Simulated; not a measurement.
**AlCu: band structure with r2SCAN**

The system is AlCu.

```
Al Cu
1.0
     0.00000    2.25677    2.25677
     2.25677    0.00000    2.25677
     2.25677    2.25677    0.00000
Al Cu
1 1
Direct
  0.75000 0.75000 0.75000
  0.00000 0.00000 0.00000
```

The cell was built by a generator and needn't be a form met in nature.

| Property | Result |
| --- | --- |
| Program | unnamed code |
| Task | band structure |
| Functional | r2SCAN |
| Potentials or basis | built-in PAW |
| Cutoff | 500 eV (not typed: the program's choice for these potentials) |
| k mesh | 10 × 10 × 10 |
| Occupations | fermi-dirac, width 0.05 eV |
| Spin | no spin polarisation |
| Path | [["G", "X", "W", "K", "G", "L", "U", "W", "L", "K"], ["U", "X"]] |
| Points for each segment of the path | 14 |

```
Pressure               : 111.3 GPa
Band gap on the k mesh : none (metal or under the smearing width)
```

Levels at the corners of the path, in eV from the Fermi level:
```
point  band 8  band 9  band 10  band 11  band 12  band 13  band 14  band 15
    Γ   -6.58   -5.93    -5.93     7.71     7.71     7.71    10.69    10.69
    X   -5.78   -5.54    -4.75    -3.14     1.14     1.14     5.11     7.46
    W   -5.99   -5.77    -3.24    -2.30    -1.89    -0.84    11.05    12.01
    K   -5.90   -5.78    -3.73    -3.10    -2.00     2.32     6.70    11.78
    Γ   -6.58   -5.93    -5.93     7.71     7.71     7.71    10.69    10.69
    L   -6.49   -5.71    -5.71    -4.54     5.71     5.71     9.50     9.50
    U   -5.90   -5.78    -3.73    -3.10    -2.00     2.32     6.70    11.78
    W   -5.99   -5.77    -3.24    -2.30    -1.89    -0.84    11.05    12.01
    L   -6.49   -5.71    -5.71    -4.54     5.71     5.71     9.50     9.50
    K   -5.90   -5.78    -3.73    -3.10    -2.00     2.32     6.70    11.78
    U   -5.90   -5.78    -3.73    -3.10    -2.00     2.32     6.70    11.78
    X   -5.78   -5.54    -4.75    -3.14     1.14     1.14     5.11     7.46
```

Wall time 4.2 s on 2 threads of Arm Neoverse V2 (shared host), peak memory 0.37 GiB.

Caveat: the pressure on the cell as given is tens of GPa; the PAW data sets come from PBE, with cores solved anew for the run's functional, which leaves a small shift of forces and pressure.
